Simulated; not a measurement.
Level of theory: DFT PBE, scalar-relativistic, plane waves, PAW. Settings: cutoff 420 eV, Γ-centred meshes spaced at most about 0.3 Å⁻¹, and about 0.25 Å⁻¹ or finer for metals (2π included), Gaussian smearing. No spin polarisation.

These are static total energies at zero pressure.

Compare these two cells of TaGe4, each relaxed at this level.

A. Space group Immm (No. 71), orthorhombic, a = 3.541 Å, b = 5.861 Å, c = 9.157 Å. Ta has 8 Ge at 2.80 Å, 4 Ge at 3.45 Å and 2 Ta at 3.54 Å; Ge is surrounded by 4 Ge at 2.47–2.71 Å, 2 Ta at 2.80 Å, 1 Ge at 3.39 Å, 1 Ta at 3.45 Å and 2 Ge at 3.54 Å.

B. Space group P-3m1 (No. 164), trigonal, a = 2.973 Å, c = 12.724 Å. Ta has 2 Ge at 2.67 Å and 6 Ta at 2.97 Å; around Ge on its first site lie 1 Ta at 2.67 Å and 9 Ge at 2.88–2.97 Å; around Ge on its second site lie 9 Ge at 2.88–2.97 Å and 3 Ge at 3.26 Å.

Question: Which is lower in energy, and by how much?

Answer: A is lower, by 228 meV/atom. A has space group Immm (No. 71), 19.0 Å³/atom and no gap on its mesh; B has space group P-3m1 (No. 164), 19.5 Å³/atom and no gap. Counting Ge atoms around Ta (those within 1.25 times the shortest such distance or 1.15 times the sum of covalent radii, 1.27 where that leaves under three; a plus sign parts nearer from farther groups), A has Ta 8+4 and B has Ta 2. A holds Ge–Ge bonds in all directions (shortest 2.47 Å); in B the shortest Ge–Ge distance is 2.88 Å, near bonding range too. Even the lower one lies +0.24 eV/atom against the reference forms of the elements (uncorrected), so neither is stable at this level. Both come from invented guesses.

These runs have no spin–orbit coupling, which can matter for Ta. Cells relaxed within their symmetry can be saddle points.
